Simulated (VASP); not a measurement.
# BaO in VASP: how settings move the PBE single point

The PBE single point of BaO built on the rocksalt prototype, under -3.0 % equal strain in all directions is repeated with altered inputs. Which of them can be trusted?

Code: VASP 6.6.1. PAW datasets, plane waves. No spin polarisation (in the reference) and no zero-point or thermal motion.

## Step 1: Starting point

The cell comes from an earlier relaxation with r2SCAN in another program. Some of the altered inputs switch spin polarisation on.

The symmetry is Fm-3m (No. 225, cubic); conventional cell a = 5.378 Å, 19.44 Å³ an atom. Ba has 6 O at 2.69 Å; O has 6 Ba at 2.69 Å.

Structure file:

```
CELL_PARAMETERS angstrom
0.00000 2.68878 2.68878
2.68878 0.00000 2.68878
2.68878 2.68878 0.00000
ATOMIC_POSITIONS crystal
Ba 0.00000 0.00000 0.00000
O 0.50000 0.50000 0.50000
```

## Step 2: Reference

INCAR

```
ENCUT = 520.000000
SIGMA = 0.020000
EDIFF = 1.00e-07
GGA = PE
PREC = Accurate
IBRION = -1
ISIF = 2
ISMEAR = -1
NBANDS = 15
NELM = 120
NSW = 0
LASPH = .TRUE.
LCHARG = .FALSE.
LWAVE = .FALSE.
LREAL = .FALSE.
```

KPOINTS

```
KPOINTS created by Atomic Simulation Environment
0
Gamma
8 8 8
0 0 0
```

POSCAR

```
Ba O
 1.0000000000000000
     0.0000000000000000    2.6887844010999999    2.6887844010999999
     2.6887844010999999    0.0000000000000000    2.6887844010999999
     2.6887844010999999    2.6887844010999999    0.0000000000000000
 Ba  O
   1   1
Cartesian
  0.0000000000000000  0.0000000000000000  0.0000000000000000
  2.6887844010999999  2.6887844010999999  2.6887844010999999
```

A file KPOINTS_OPT adds named points for the levels; it doesn't enter the self-consistent loop.

Potentials: the recommended PBE PAW datasets, 16 valence electrons.

Command:

```console
$ mpirun -np 1 vasp_std
```

The closing lines of the self-consistent loop in OSZICAR:

```text
DAV:  12    -0.116296504682E+02   -0.56640E-05   -0.23270E-05   926   0.449E-02    0.412E-03
DAV:  13    -0.116296505630E+02   -0.94728E-07   -0.16144E-06  1122   0.108E-02    0.174E-03
DAV:  14    -0.116296506150E+02   -0.52039E-07   -0.33433E-07   954   0.542E-03
   1 F= -.11629651E+02 E0= -.11629651E+02  d E =-.849457E-13
```

Wall time 12 s (1 MPI rank of Intel Xeon Platinum 8488C, shared host); peak memory 0.17 GiB.

Values of the reference: energy (σ→0) -11.6297 eV, pressure 11.94 GPa, gap on the mesh 1.62 eV.

## Step 3: Variant 1

Changes to INCAR since step 2:

```diff
@@ -8,3 +8,2 @@
 ISMEAR = -1
-NBANDS = 15
 NELM = 120
@@ -15 +14,3 @@
 LREAL = .FALSE.
+NBANDS = 48
+ISYM = 3
```

KPOINTS is that of step 2.

POSCAR is that of step 2.

Command:

```console
$ mpirun -np 1 vasp_std
```

Standard output, without the iteration lines:

```text
POSCAR found type information on POSCAR BaO
 POSCAR found :  2 types and       2 ions
 LDA part: xc-table for (Slater+PW92), standard interpolation
 POSCAR, INCAR and KPOINTS ok, starting setup
 FFT: planning ... GRIDC
 FFT: planning ... GRID_SOFT
 FFT: planning ... GRID
 WAVECAR not read
 entering main loop
|                     _     ____    _    _    _____     _                     |
|                    | |   | |_) | | |  | | | |  __    | |                    |
|                    |_|   |  _ <  | |  | | | | |_ |   |_|                    |
|                     _    | |_) | | |__| | | |__| |    _                     |
|                                                                             |
|                                                                             |
|     internal error in CHECK_FULL_KPOINTS: KPOINTS_FULL not properly         |
|     initialised                                                             |
|                                                                             |
|     If you are not a developer, you should not encounter this problem.      |
|     Please submit a bug report.                                             |
|                                                                             |
 -----------------------------------------------------------------------------

1
```

OSZICAR:

```text
N       E                     dE             d eps       ncg     rms          rms(c)
DAV:   1     0.896246502848E+02    0.89625E+02   -0.59143E+03  2784   0.314E+02
DAV:   2    -0.117526025189E+02   -0.10138E+03   -0.93339E+02  3448   0.110E+02
DAV:   3    -0.143026187785E+02   -0.25500E+01   -0.25276E+01  3424   0.152E+01
DAV:   4    -0.143069023592E+02   -0.42836E-02   -0.42832E-02  3216   0.621E-01
DAV:   5    -0.143069079096E+02   -0.55503E-05   -0.55503E-05  3384   0.213E-02
```

Run time: 12 s. Hardware: 1 MPI rank of Intel Xeon Platinum 8488C, shared host; peak memory 0.15 GiB.

Changed: NBANDS = 48, ISYM = 3. VASP stops with an error.

## Step 4: Variant 2

INCAR

```
ENCUT = 520.000000
EDIFF = 1.00e-07
GGA = PE
PREC = Accurate
IBRION = -1
ISIF = 2
NBANDS = 15
NSW = 0
LASPH = .TRUE.
LCHARG = .FALSE.
LWAVE = .FALSE.
LREAL = .FALSE.
IVDW = 10
NELECT = 16.5
ISMEAR = -5
SIGMA = 0.2
NELM = 67
```

KPOINTS is that of step 2.

POSCAR is that of step 2.

Command:

```console
$ mpirun -np 1 vasp_std
```

Standard output, without the iteration lines:

```text
POSCAR found type information on POSCAR BaO
 POSCAR found :  2 types and       2 ions
 LDA part: xc-table for (Slater+PW92), standard interpolation
 POSCAR, INCAR and KPOINTS ok, starting setup
 FFT: planning ... GRIDC
 FFT: planning ... GRID_SOFT
 FFT: planning ... GRID
 WAVECAR not read
 entering main loop
 the old and the new charge density differ
    0.106E+01
 -----------------------------------------------------------------------------
|                                                                             |
|           W    W    AA    RRRRR   N    N  II  N    N   GGGG   !!!           |
|           W    W   A  A   R    R  NN   N  II  NN   N  G    G  !!!           |
|           W    W  A    A  R    R  N N  N  II  N N  N  G       !!!           |
|           W WW W  AAAAAA  RRRRR   N  N N  II  N  N N  G  GGG   !            |
|           WW  WW  A    A  R   R   N   NN  II  N   NN  G    G                |
|           W    W  A    A  R    R  N    N  II  N    N   GGGG   !!!           |
|                                                                             |
|     Tetrahedron method does not include variations of the Fermi             |
|     occupations, so forces and stress will be inaccurate. We suggest        |
|     using a different smearing scheme ISMEAR = 1 or 2 for metals in         |
|     relaxations.                                                            |
|                                                                             |
 -----------------------------------------------------------------------------
```

OSZICAR:

```text
N       E                     dE             d eps       ncg     rms          rms(c)
DAV:   1     0.838777421424E+02    0.83878E+02   -0.82876E+03   870   0.102E+03
DAV:   2    -0.794182839899E+01   -0.91820E+02   -0.80608E+02  1209   0.208E+02
DAV:   3    -0.117454031966E+02   -0.38036E+01   -0.37763E+01  1078   0.428E+01
DAV:   4    -0.117819975503E+02   -0.36594E-01   -0.36596E-01  1039   0.439E+00
DAV:   5    -0.117826463254E+02   -0.64878E-03   -0.64877E-03  1053   0.467E-01    0.106E+01
DAV:   6    -0.939050508792E+01    0.23921E+01   -0.86614E+00   898   0.235E+01    0.709E+00
DAV:   7    -0.917375003259E+01    0.21676E+00   -0.59297E-01   983   0.624E+00    0.291E+00
DAV:   8    -0.913492371186E+01    0.38826E-01   -0.83163E-02  1101   0.286E+00    0.586E-01
DAV:   9    -0.913588942636E+01   -0.96571E-03   -0.61821E-03   997   0.681E-01    0.166E-01
DAV:  10    -0.913612652986E+01   -0.23710E-03   -0.12182E-03  1039   0.307E-01    0.563E-02
DAV:  11    -0.913607274547E+01    0.53784E-04   -0.17382E-04   989   0.118E-01    0.196E-02
DAV:  12    -0.913607561084E+01   -0.28654E-05   -0.82400E-06  1017   0.313E-02    0.963E-03
DAV:  13    -0.913607270133E+01    0.29095E-05   -0.47570E-06  1017   0.221E-02    0.255E-03
DAV:  14    -0.913607273733E+01   -0.35999E-07   -0.30402E-07   982   0.499E-03
   1 F= -.13023425E+02 E0= -.13023425E+02  d E =0.000000E+00
```

OUTCAR, selected sections:

```text
k-points           NKPTS =     29   k-points in BZ     NKDIM =     29   number of bands    NBANDS=     15

   NELECT =      16.5000    total number of electrons

   dimension x,y,z NGX =    28 NGY =   28 NGZ =   28
   dimension x,y,z NGXF=    56 NGYF=   56 NGZF=   56

  energy-cutoff  :      520.00
  volume of cell :       38.88
      direct lattice vectors                 reciprocal lattice vectors
     0.000000000  2.688784401  2.688784401    -0.185957639  0.185957639  0.185957639
     2.688784401  0.000000000  2.688784401     0.185957639 -0.185957639  0.185957639
     2.688784401  2.688784401  0.000000000     0.185957639  0.185957639 -0.185957639

 k-points in reciprocal lattice and weights: KPOINTS created by Atomic Simulation Env
   0.00000000  0.00000000  0.00000000       0.002
   0.12500000  0.00000000  0.00000000       0.016
   0.25000000  0.00000000  0.00000000       0.016
   0.37500000  0.00000000  0.00000000       0.016
   0.50000000  0.00000000  0.00000000       0.008
   0.12500000  0.12500000  0.00000000       0.012
   0.25000000  0.12500000  0.00000000       0.047
   0.37500000  0.12500000  0.00000000       0.047
[... 21 more k-points ...]

 E-fermi :   5.5383

 k-point     1 :       0.0000    0.0000    0.0000
  band No.  band energies     occupation
      1     -23.5588      2.00000
      2     -13.0683      2.00000
      3      -7.8471      2.00000
      4      -7.8471      2.00000
      5      -7.8471      2.00000
      6       1.6491      2.00000
      7       1.6491      2.00000
      8       1.6491      2.00000
      9       5.9400      0.00000
     10       6.8645      0.00000
     11       6.8645      0.00000
     12       6.8645      0.00000
     13       9.4352      0.00000
     14       9.4352      0.00000
     15      11.8550      0.00000

 k-point     2 :       0.1250    0.0000    0.0000
  band No.  band energies     occupation
      1     -23.5054      2.00000
      2     -13.2084      2.00000
      3      -7.8982      2.00000
      4      -7.8689      2.00000
      5      -7.8689      2.00000
      6       1.2797      2.00000
      7       1.4136      2.00000
      8       1.4136      2.00000
      9       6.5521      0.00000
     10       6.7750      0.00000
     11       7.1883      0.00000
     12       7.1883      0.00000
     13       9.8970      0.00000
     14       9.8970      0.00000
     15      12.9633      0.00000

 k-point     3 :       0.2500    0.0000    0.0000
  band No.  band energies     occupation
      1     -23.3721      2.00000
      2     -13.5496      2.00000
      3      -8.0114      2.00000
      4      -7.9198      2.00000
      5      -7.9198      2.00000
      6       0.5871      2.00000
      7       0.9161      2.00000
      8       0.9161      2.00000
      9       6.5739      0.00000
     10       8.0695      0.00000
     11       8.0695      0.00000
     12       8.3336      0.00000
     13      11.0305      0.00000
     14      11.0305      0.00000
     15      15.3574      0.00000

[... the tables of k-points 4 to 29 left out ...]

  Total       1.67435     1.67435     1.67435     0.00000     0.00000     0.00000
  in kB      69.00138    69.00138    69.00138     0.00000     0.00000     0.00000
  external pressure =       69.00 kB  Pullay stress =        0.00 kB

 POSITION                                       TOTAL-FORCE (eV/Angst)
 -----------------------------------------------------------------------------------
      0.00000      0.00000      0.00000        -0.000000     -0.000000     -0.000000
      2.68878      2.68878      2.68878         0.000000      0.000000      0.000000
 -----------------------------------------------------------------------------------
    total drift:                                0.000000      0.000000      0.000000

  FREE ENERGIE OF THE ION-ELECTRON SYSTEM (eV)
  ---------------------------------------------------
  free  energy   TOTEN  =       -13.0234247526 eV

  energy  without entropy=      -13.0234247526  energy(sigma->0) =      -13.02342475
```

Wall time 12 s (1 MPI rank of Intel Xeon Platinum 8488C, shared host); peak memory 0.17 GiB.

Changed: IVDW = 10, NELECT = 16.5, ISMEAR = -5, SIGMA = 0.2, NELM = 67. VASP runs to the end. Its total energy is on another scale than the reference's; the pressure goes from 11.9 to 6.9 GPa. The dispersion term adds attraction between the atoms and leaves the bands as they are. The pressure of a charged cell depends on the background and is no physical response. The cell is charged, with a uniform background to balance it.

[end of part 1 of 2]
